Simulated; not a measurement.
Si started on a N site in zincblende BN, 64 atoms, charge +1

All numbers come from an electronic-structure code (PAW, plane waves, no spin–orbit coupling) at the single k point (¼, ¼, ¼) without its symmetry partners. The atoms were relaxed with PBEsol in a fixed cell; other functionals are single points on those atoms unless said otherwise. The valence top and gap of the host come from its small cell on a dense mesh, with the band extrema sought between the mesh points, lined up by the mean potential, PBEsol gap 4.30 eV, HSE06 gap 5.80 eV. The charge correction uses an assumed dielectric constant of 7.1.

Cell: a = 7.212 Å, b = 7.212 Å, c = 7.212 Å, α = 90.00°, β = 90.00°, γ = 90.00°.

Nearest atoms after relaxation, from the placed atom (for vacancies from the middle of the vacant sites): B at 1.79 Å, B at 1.80 Å, B at 1.80 Å, B at 2.01 Å, N at 2.49 Å, N at 2.49 Å, N at 2.53 Å, N at 2.61 Å.

Chemical potentials μ are those of reference phases of the elements at zero temperature by the same functional (the usual solids, diamond for C, grey Sn, and the molecules H2, N2, O2, F2, Cl2, Br2 and S8).

| functional | E(defect) − E(host) − Σ nμ + q·E_VBM (eV) | monopole (eV) | alignment (eV) | formation energy at E_F = VBM (eV) | moment (μB) | wall time, shared host |
| --- | --- | --- | --- | --- | --- | --- |
| PBEsol | 10.13 | 0.40 | -0.07 | 10.46 | 0 (no spin) | 40 s (relaxation) |
| HSE06 | 9.91 | 0.40 | -0.05 | 10.26 | 0 (no spin) | 34 s |

How does the monopole term follow by hand for this cubic cell?

q²·α·e²/(4πε₀)/(2εL) with the Madelung constant α = 2.837 and e²/4πε₀ = 14.40 eV·Å: 1 × 2.837 × 14.40 / (2 × 7.1 × 7.212) = 0.40 eV.

HSE06 one-electron levels near the gap (the ten most localised at most), from the host's valence top, not corrected for the charge's images:

| level (eV) | spin | filling | atoms sharing it | element of the atom with most weight |
| --- | --- | --- | --- | --- |
| 1.32 | both | 2.00 | 7.5 | B |
| 1.69 | both | 2.00 | 9.2 | Si |
| 3.17 | both | 0.00 | 8.3 | B |

All elements are taken at their own reference at once; growth conditions shift these energies, within the limits that competing phases set.

One k point and a cell of this size can leave errors of several tenths of an eV in such numbers.

Hardware used for the timed runs behind this: 2 to 8 threads of Arm Neoverse V2 (where recorded), plus one NVIDIA GB200 GPU for one of the runs. Some machines were shared with other jobs. The program was a development build.
